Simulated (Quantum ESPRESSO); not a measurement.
# CdS (Hawleyite): zone-centre phonons, part 2 of 5

Which modes does CdS (Hawleyite) have at the zone centre?

Quantum ESPRESSO 7.5; DFT PBE, scalar-relativistic, plane waves, GBRV ultrasoft pseudopotentials.

So far. Step 2 (A probe with smearing): A gap of 1.1 eV opens on this mesh, so the crystal is taken as an insulator; the start stands at 2.7 GPa. Step 4 (Self-consistent run for the response): The cell stands at 0.33 GPa, close enough for stiff modes, while soft ones can move.

## Step 5: Zone-centre response

At q = 0 one unit cell holds all displacements; symmetry groups them into irreducible representations that are solved one by one. The response to a field gives ε∞ and the Born charges, which polar modes need.

Input file ph.in:

```
phonons
 &inputph
    prefix='x',
    outdir='./tmp',
    fildyn='g.dyn',
    tr2_ph=1.0d-18,
    epsil=.true.,
 /
0.000000000000 0.000000000000 0.000000000000
```

Launch:

```console
$ OMP_NUM_THREADS=1 mpirun -n 4 ph.x -nk 4 -in ph.in > ph.out
```

What it wrote:

```text
[banners, grids, parts of the stress and lines that vanish by symmetry left out]
[banner, memory and clock lines left out]
Program PHONON v.7.5

     ./tmp/x.save/

     IMPORTANT: XC functional enforced from input :
     Exchange-correlation= PBE
                           (   1   4   3   4   0   0   0)
     Any further DFT definition will be discarded
     Please, verify this is what you really want

     G-vector sticks info

     negative rho (up, down):  2.247E-02 0.000E+00
     Reading collected, re-writing distributed wavefunctions in ./tmp/

     Number and degeneracy of irreps per q-point
       N         xq(1)         xq(2)         xq(3)   N irreps
       1   0.000000000   0.000000000   0.000000000       2
        3   3

     Calculation of q =    0.0000000   0.0000000   0.0000000

     phonons

     bravais-lattice index     =            2
     lattice parameter (alat)  =      11.1701  a.u.
     unit-cell volume          =     348.4281 (a.u.)^3
     number of atoms/cell      =            2
     number of atomic types    =            2
     kinetic-energy cut-off    =      50.0000  Ry
     charge density cut-off    =     400.0000  Ry
     convergence threshold     =      1.0E-18
     beta                      =       0.7000
     number of iterations used =            4
     Exchange-correlation= PBE
                           (   1   4   3   4   0   0   0)

     celldm(1)=   11.17012  celldm(2)=    0.00000  celldm(3)=    0.00000
     celldm(4)=    0.00000  celldm(5)=    0.00000  celldm(6)=    0.00000

     crystal axes: (cart. coord. in units of alat)
               a(1) = ( -0.5000  0.0000  0.5000 )
               a(2) = (  0.0000  0.5000  0.5000 )
               a(3) = ( -0.5000  0.5000  0.0000 )

     reciprocal axes: (cart. coord. in units 2 pi/alat)
               b(1) = ( -1.0000 -1.0000  1.0000 )
               b(2) = (  1.0000  1.0000  1.0000 )
               b(3) = ( -1.0000  1.0000 -1.0000 )

     Atoms inside the unit cell:

     Cartesian axes

     site n.  atom      mass           positions (alat units)
        1  Cd    112.4140   tau(    1) = (    0.00000    0.00000    0.00000  )
        2  S      32.0600   tau(    2) = (   -0.25000    0.25000    0.25000  )

     Computing dynamical matrix for
                    q = (   0.0000000   0.0000000   0.0000000 )

     25 Sym.Ops. (with q -> -q+G )

     G cutoff = 1264.1997  (  47183 G-vectors)     FFT grid: ( 54, 54, 54)
     G cutoff =  632.0999  (  16625 G-vectors)  smooth grid: ( 36, 36, 36)
     number of k points=    29
                       cart. coord. in units 2pi/alat
        k(    1) = (   0.0000000   0.0000000   0.0000000), wk =   0.0039062
        k(    2) = (  -0.1250000   0.1250000  -0.1250000), wk =   0.0312500
        k(    3) = (  -0.2500000   0.2500000  -0.2500000), wk =   0.0312500
        [... further k-points left out ...]

     PseudoPot. # 1 for Cd read from file:
     ./pseudo/Cd.upf
     Pseudo is Ultrasoft + core correction, Zval = 12.0
     Using radial grid of  889 points,  6 beta functions with:
                l(1) =   0
                l(2) =   0
                l(3) =   1
                l(4) =   1
                l(5) =   2
                l(6) =   2
     Q(r) pseudized with  6 coefficients,  rinner =    1.000   1.000   1.000
                                                       1.000   1.000

     PseudoPot. # 2 for S  read from file:
     ./pseudo/S.upf
     Pseudo is Ultrasoft + core correction, Zval =  6.0
     Using radial grid of  907 points,  6 beta functions with:
                l(1) =   0
                l(2) =   0
                l(3) =   1
                l(4) =   1
                l(5) =   2
                l(6) =   2
     Q(r) pseudized with  8 coefficients,  rinner =    1.300   1.300   1.300
                                                       1.300   1.300

     Mode symmetry, T_d (-43m)  point group:

     Electric field:
     Dielectric constant
     Born effective charges as d Force / d E

     Atomic displacements:
     There are    2 irreducible representations

     Representation     1      3 modes -  To be done

     Representation     2      3 modes -  To be done

     Alpha used in Ewald sum =   2.8000

     negative rho (up, down):  2.247E-02 0.000E+00

     Electric Fields Calculation

      iter #   1   av.it.:   6.8
      thresh= 1.000E-02 alpha_mix =  0.700 |ddv_scf|^2 =  3.793E-08

      iter #   2   av.it.:  15.6
      thresh= 1.947E-05 alpha_mix =  0.700 |ddv_scf|^2 =  4.934E-09

      iter #   3   av.it.:  15.0
      thresh= 7.024E-06 alpha_mix =  0.700 |ddv_scf|^2 =  2.452E-10

      iter #   4   av.it.:  14.8
      thresh= 1.566E-06 alpha_mix =  0.700 |ddv_scf|^2 =  7.216E-12

      iter #   5   av.it.:  15.2
      thresh= 2.686E-07 alpha_mix =  0.700 |ddv_scf|^2 =  2.940E-13

      iter #   6   av.it.:  15.5
      thresh= 5.422E-08 alpha_mix =  0.700 |ddv_scf|^2 =  3.508E-15

      iter #   7   av.it.:  15.3
      thresh= 5.923E-09 alpha_mix =  0.700 |ddv_scf|^2 =  1.872E-16

      iter #   8   av.it.:  15.1
      thresh= 1.368E-09 alpha_mix =  0.700 |ddv_scf|^2 =  2.307E-18

      iter #   9   av.it.:  15.3
      thresh= 1.519E-10 alpha_mix =  0.700 |ddv_scf|^2 =  4.608E-20

     End of electric fields calculation

          Dielectric constant in cartesian axis

          (       6.811737772       0.000000000       0.000000000 )
          (       0.000000000       6.811737772      -0.000000000 )
          (       0.000000000      -0.000000000       6.811737772 )

          Effective charges (d Force / dE) in cartesian axis without acoustic sum rule applied (asr)

           atom    1  Cd    Mean Z*:        2.24739
      Ex  (        2.24739        0.00000        0.00000 )
      Ey  (       -0.00000        2.24739       -0.00000 )
      Ez  (        0.00000       -0.00000        2.24739 )
           atom    2  S     Mean Z*:       -2.26431
      Ex  (       -2.26431        0.00000       -0.00000 )
      Ey  (       -0.00000       -2.26431       -0.00000 )
      Ez  (        0.00000       -0.00000       -2.26431 )

          Effective charges Sum: Mean:       -0.01692
             -0.01692       -0.00000        0.00000
              0.00000       -0.01692       -0.00000
             -0.00000       -0.00000       -0.01692

          Effective charges (d Force / dE) in cartesian axis with asr applied:
           atom    1  Cd    Mean Z*:        2.25585
      E*x (        2.25585        0.00000        0.00000 )
      E*y (        0.00000        2.25585        0.00000 )
      E*z (        0.00000        0.00000        2.25585 )
           atom    2  S     Mean Z*:       -2.25585
      E*x (       -2.25585        0.00000       -0.00000 )
      E*y (        0.00000       -2.25585        0.00000 )
      E*z (        0.00000       -0.00000       -2.25585 )

     Representation #   1 modes #   1   2   3

     Self-consistent Calculation

      iter #   1   av.it.:   6.0
      thresh= 1.000E-02 alpha_mix =  0.700 |ddv_scf|^2 =  6.887E-08

      iter #   2   av.it.:  15.7
      thresh= 2.624E-05 alpha_mix =  0.700 |ddv_scf|^2 =  9.037E-09

      iter #   3   av.it.:  15.3
      thresh= 9.506E-06 alpha_mix =  0.700 |ddv_scf|^2 =  1.111E-10

      iter #   4   av.it.:  15.4
      thresh= 1.054E-06 alpha_mix =  0.700 |ddv_scf|^2 =  2.993E-12

      iter #   5   av.it.:  15.4
      thresh= 1.730E-07 alpha_mix =  0.700 |ddv_scf|^2 =  4.807E-14

[...]
End of self-consistent calculation

     Convergence has been achieved

     Representation #   2 modes #   4   5   6

     Self-consistent Calculation

[...]
iter #   3   av.it.:  15.6
      thresh= 2.941E-05 alpha_mix =  0.700 |ddv_scf|^2 =  1.680E-10

      iter #   4   av.it.:  16.2
      thresh= 1.296E-06 alpha_mix =  0.700 |ddv_scf|^2 =  1.085E-11

      iter #   5   av.it.:  15.9
      thresh= 3.295E-07 alpha_mix =  0.700 |ddv_scf|^2 =  1.845E-13

      iter #   6   av.it.:  15.9
      thresh= 4.295E-08 alpha_mix =  0.700 |ddv_scf|^2 =  1.726E-15

      iter #   7   av.it.:  15.7
      thresh= 4.154E-09 alpha_mix =  0.700 |ddv_scf|^2 =  1.330E-16

      iter #   8   av.it.:  15.3
      thresh= 1.153E-09 alpha_mix =  0.700 |ddv_scf|^2 =  1.435E-18

      iter #   9   av.it.:  16.0
      thresh= 1.198E-10 alpha_mix =  0.700 |ddv_scf|^2 =  2.516E-20

     End of self-consistent calculation

     Convergence has been achieved

     Number of q in the star =    1
     List of q in the star:
          1   0.000000000   0.000000000   0.000000000

          Dielectric constant in cartesian axis

          (       6.811737772       0.000000000       0.000000000 )
          (       0.000000000       6.811737772      -0.000000000 )
          (       0.000000000      -0.000000000       6.811737772 )

          Effective charges (d Force / dE) in cartesian axis without acoustic sum rule applied (asr)

           atom    1  Cd    Mean Z*:        2.24739
      Ex  (        2.24739        0.00000        0.00000 )
      Ey  (       -0.00000        2.24739       -0.00000 )
      Ez  (        0.00000       -0.00000        2.24739 )
           atom    2  S     Mean Z*:       -2.26431
      Ex  (       -2.26431        0.00000       -0.00000 )
      Ey  (       -0.00000       -2.26431       -0.00000 )
      Ez  (        0.00000       -0.00000       -2.26431 )

          Effective charges Sum: Mean:       -0.01692
             -0.01692       -0.00000        0.00000
              0.00000       -0.01692       -0.00000
             -0.00000       -0.00000       -0.01692

          Effective charges (d Force / dE) in cartesian axis with asr applied:
           atom    1  Cd    Mean Z*:        2.25585
      E*x (        2.25585        0.00000        0.00000 )
      E*y (        0.00000        2.25585        0.00000 )
      E*z (        0.00000        0.00000        2.25585 )
           atom    2  S     Mean Z*:       -2.25585
      E*x (       -2.25585        0.00000       -0.00000 )
      E*y (        0.00000       -2.25585        0.00000 )
      E*z (        0.00000       -0.00000       -2.25585 )

     Diagonalizing the dynamical matrix

     q = (    0.000000000   0.000000000   0.000000000 )

 **************************************************************************
     freq (    1) =      -0.040178 [THz] =      -1.340188 [cm-1]
     freq (    2) =      -0.040178 [THz] =      -1.340188 [cm-1]
     freq (    3) =      -0.040178 [THz] =      -1.340188 [cm-1]
     freq (    4) =       6.637374 [THz] =     221.398960 [cm-1]
     freq (    5) =       6.637374 [THz] =     221.398960 [cm-1]
     freq (    6) =       6.637374 [THz] =     221.398960 [cm-1]
 **************************************************************************

     Mode symmetry, T_d (-43m)  point group:

     freq (   1-   3) =         -1.3  [cm-1]   --> T_2  G_15 P_4   I+R
     freq (   4-   6) =        221.4  [cm-1]   --> T_2  G_15 P_4   I+R
```

Wall time 95 s (4 MPI ranks of Intel Xeon Platinum 8375C at 2.90GHz (Ice Lake), shared host); 6.3 min of CPU time.

Numbers from this step:

```yaml
miss_of_the_charge_sum_rule: 0.01692 e
largest_acoustic_frequency_at_the_zone_centre_before_the_sum_rule: -1.34 cm⁻¹
highest_optical_zone_centre_mode_no_lo_to_term: 221.4 cm⁻¹
lowest_optical_zone_centre_mode: 221.4 cm⁻¹
mean_high_frequency_dielectric_constant: 6.812
largest_born_charge_in_size_third_of_the_trace: 2.264 e
```

Born charge (rows field, columns displacement), before the sum rule (e), principal values of the symmetric part by kind of site:

| atom | atoms with these values | low | middle | high | mean |
| --- | --- | --- | --- | --- | --- |
| Cd1 | 1 | 2.25 | 2.25 | 2.25 | 2.25 |
| S2 | 1 | -2.26 | -2.26 | -2.26 | -2.26 |

In full for S2:

```
-2.26  0.00  0.00
 0.00 -2.26  0.00
 0.00  0.00 -2.26
```

High-frequency dielectric tensor:

```
6.81 0.00 0.00
0.00 6.81 0.00
0.00 0.00 6.81
```

The acoustic modes at Γ come out as far as 1.3 cm⁻¹ from zero, where they should vanish, a small numerical error; the Born charges miss their sum rule by 0.017 e, which is good.

## Step 6: Modes with the sum rule

A rigid shift of the crystal must cost nothing, but grids and finite bases break this; the acoustic sum rule is imposed before the matrix is diagonalised again. With Born charges the intensities follow, and the static dielectric tensor.

Input file dynmat.in:

```
 &input
    fildyn='g.dyn',
    asr='simple',
    fileig='dynmat.eig',
    lperm=.true.,
 /
```

Launch:

```console
$ dynmat.x -in dynmat.in > dynmat.out
```

What it wrote:

```text
[banner, memory and clock lines left out]
Program DYNMAT v.7.5

     Reading Dynamical Matrix from file g.dyn
     ...Force constants read
     ...epsilon and Z* read
     A direction for q was not specified:TO-LO splitting will be absent

     Polarizability (A^3 units)
     multiply by 0.340455 for Clausius-Mossotti correction
        23.878812    0.000000    0.000000
         0.000000   23.878812   -0.000000
         0.000000   -0.000000   23.878812

     IR activities are in (D/A)^2/amu units

# mode   [cm-1]    [THz]      IR
    1      0.00    0.0000    0.0000
    2      0.00    0.0000    0.0000
    3      0.00    0.0000    0.0000
    4    221.40    6.6373    4.7065
    5    221.40    6.6373    4.7065
    6    221.40    6.6373    4.7065

Electronic dielectric permittivity tensor (relative, adimensional)
         6.811738    0.000000    0.000000
         0.000000    6.811738   -0.000000
         0.000000   -0.000000    6.811738

 ... with zone-center polar mode contributions
        10.778078    0.000000    0.000000
         0.000000   10.778078    0.000000
         0.000000    0.000000   10.778078
```

Run time: 0.56 s. Hardware: 1 thread.

Read from the output:

* mean static dielectric constant: 10.78

Unit eigenvectors of the mass-weighted matrix after the sum rule; no LO-TO term. Modes at Γ, with each element's share of the kinetic energy:

| mode | frequency (cm⁻¹) | symmetry | Cd % | S % |
| --- | --- | --- | --- | --- |
| 1 | 0.0 | acoustic | 78 | 22 |
| 2 | 0.0 | acoustic | 78 | 22 |
| 3 | 0.0 | acoustic | 78 | 22 |
| 4 | 221.4 | T2 | 22 | 78 |
| 5 | 221.4 | T2 | 22 | 78 |
| 6 | 221.4 | T2 | 22 | 78 |

Displacements in mode 6 (221.4 cm⁻¹), the largest set to 1:
```
Cd1 -0.29  0.00  0.00
S2   1.00  0.00  0.00
```

Degenerate modes summed, no LO-TO term. Infrared lines, with heights relative to the strongest:

| position (cm⁻¹) | lines merged | label | IR intensity, relative |
| --- | --- | --- | --- |
| 221 | 3 | T2 | 100 |

Static dielectric tensor (ions relaxed, fixed cell):

```
10.78  0.00  0.00
 0.00 10.78  0.00
 0.00  0.00 10.78
```

The rule moves no optical mode by more than 0.1 cm⁻¹.

[end of part 2 of 5]

[Host names and launcher messages were left out of these logs when they were recorded.]

[Logs are printed without paths, hosts, clocks, repeated set-up lines and the standing remarks that a program may print on its own settings, such as how far it seeks lower states.]

[Hosts, paths, dates, database ids (printed as entryN), source tags and the programs' standing remarks are cut or masked in the printed files.]
